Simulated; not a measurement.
All numbers below come from an electronic-structure code, DFT PBE, scalar-relativistic, plane waves, PAW. Several structures of GaO₅ were relaxed, and the powder pattern of one of them was computed from 10° to 70° in 2θ (λ = 1.5406 Å; lines under 1 % are left out).

Cu Kα1 powder pattern (kinematic, no thermal factors).
2θ (°) (relative intensity): 21.64 (35), 30.79 (100), 37.95 (34), 44.11 (2), 49.64 (25), 54.76 (35), 64.15 (26), 68.56 (10)

Task: Which structure gives it?
A.

```cif
data_structure
_symmetry_space_group_name_H-M 'I4/m'
_symmetry_Int_Tables_number 87
_cell_length_a 6.0868
_cell_length_b 6.0868
_cell_length_c 3.9623
_cell_angle_alpha 90.000
_cell_angle_beta 90.000
_cell_angle_gamma 90.000
_cell_volume 146.80
loop_
_atom_site_label
_atom_site_type_symbol
_atom_site_symmetry_multiplicity
_atom_site_Wyckoff_symbol
_atom_site_fract_x
_atom_site_fract_y
_atom_site_fract_z
_atom_site_occupancy
Ga1 Ga 2 a 0.00000 0.00000 0.00000 1
O1 O 8 h 0.84332 0.28197 0.00000 1
O2 O 2 b 0.00000 0.00000 0.50000 1
```

B.

```cif
data_structure
_symmetry_space_group_name_H-M 'P6/mmm'
_symmetry_Int_Tables_number 191
_cell_length_a 3.6101
_cell_length_b 3.6101
_cell_length_c 6.6482
_cell_angle_alpha 90.000
_cell_angle_beta 90.000
_cell_angle_gamma 120.000
_cell_volume 75.04
loop_
_atom_site_label
_atom_site_type_symbol
_atom_site_symmetry_multiplicity
_atom_site_Wyckoff_symbol
_atom_site_fract_x
_atom_site_fract_y
_atom_site_fract_z
_atom_site_occupancy
Ga1 Ga 1 a 0.00000 0.00000 0.00000 1
O1 O 2 c 0.33333 0.66667 0.00000 1
O2 O 3 g 0.50000 0.00000 0.50000 1
```

C.

```cif
data_structure
_symmetry_space_group_name_H-M 'P-43m'
_symmetry_Int_Tables_number 215
_cell_length_a 4.1031
_cell_length_b 4.1031
_cell_length_c 4.1031
_cell_angle_alpha 90.000
_cell_angle_beta 90.000
_cell_angle_gamma 90.000
_cell_volume 69.08
loop_
_atom_site_label
_atom_site_type_symbol
_atom_site_symmetry_multiplicity
_atom_site_Wyckoff_symbol
_atom_site_fract_x
_atom_site_fract_y
_atom_site_fract_z
_atom_site_occupancy
Ga1 Ga 1 b 0.50000 0.50000 0.50000 1
O1 O 1 a 0.00000 0.00000 0.00000 1
O2 O 4 e 0.23586 0.23586 0.23586 1
```

Result: C. Its strongest line, at 2θ = 30.79°, has d = λ/(2 sin θ) = 2.901 Å and is the (1 1 0) reflection of the conventional P-43m cell with a = 4.103 Å. The others have their strongest lines at 20.6° (A); 26.8° (B).

The cells needn't be stable.
